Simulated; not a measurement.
Bi started on a Mg site in rocksalt MgO, 216 atoms, charge +1

All numbers come from an electronic-structure code (PAW, plane waves, no spin–orbit coupling) at the single k point (¼, ¼, ¼) without its symmetry partners. The atoms were relaxed with PBEsol in a fixed cell; other functionals are single points on those atoms unless said otherwise. The valence top and gap of the host come from its small cell on a dense mesh, with the band extrema sought between the mesh points, lined up by the mean potential, PBEsol gap 4.62 eV, HSE06 gap 6.46 eV. The charge correction uses an assumed dielectric constant of 9.8.

Cell: a = 12.643 Å, b = 12.643 Å, c = 12.643 Å, α = 90.00°, β = 90.00°, γ = 90.00°.

Nearest atoms after relaxation, from the placed atom (for vacancies from the middle of the vacant sites): O at 2.27 Å, O at 2.27 Å, O at 2.27 Å, O at 2.27 Å, O at 2.27 Å, O at 2.27 Å, Mg at 3.07 Å, Mg at 3.07 Å.

Chemical potentials μ are those of reference phases of the elements at zero temperature by the same functional (the usual solids, diamond for C, grey Sn, and the molecules H2, N2, O2, F2, Cl2, Br2 and S8).

```csv
functional,E(defect) − E(host) − Σ nμ + q·E_VBM (eV),monopole (eV),alignment (eV),formation energy at E_F = VBM (eV),moment (μB),"wall time, shared host"
PBEsol,3.88,0.16,0.04,4.08,0 (no spin),20 s on NVIDIA GB300 (relaxation)
HSE06,3.53,0.16,0.05,3.74,0 (no spin),3.9 min on NVIDIA GB300
```

(1) How does the monopole term follow by hand for this cubic cell?

HSE06 one-electron levels near the gap (the ten most localised at most), from the host's valence top, not corrected for the charge's images:

| level (eV) | spin | filling | atoms sharing it | element of the atom with most weight |
| --- | --- | --- | --- | --- |
| -0.18 | both | 2.00 | 105.0 | spread |
| -0.18 | both | 2.00 | 105.0 | spread |
| -0.16 | both | 2.00 | 96.9 | spread |
| -0.14 | both | 2.00 | 59.2 | O |
| -0.13 | both | 2.00 | 89.7 | spread |
| -0.13 | both | 2.00 | 89.7 | spread |
| -0.11 | both | 2.00 | 92.8 | spread |
| -0.11 | both | 2.00 | 96.7 | spread |
| -0.11 | both | 2.00 | 96.7 | spread |
| 1.55 | both | 2.00 | 8.6 | Bi |

All elements are taken at their own reference at once; growth conditions shift these energies, within the limits that competing phases set.

One k point and a cell of this size can leave errors of several tenths of an eV in such numbers.

## Answers

(1) q²·α·e²/(4πε₀)/(2εL) with the Madelung constant α = 2.837 and e²/4πε₀ = 14.40 eV·Å: 1 × 2.837 × 14.40 / (2 × 9.8 × 12.643) = 0.16 eV.
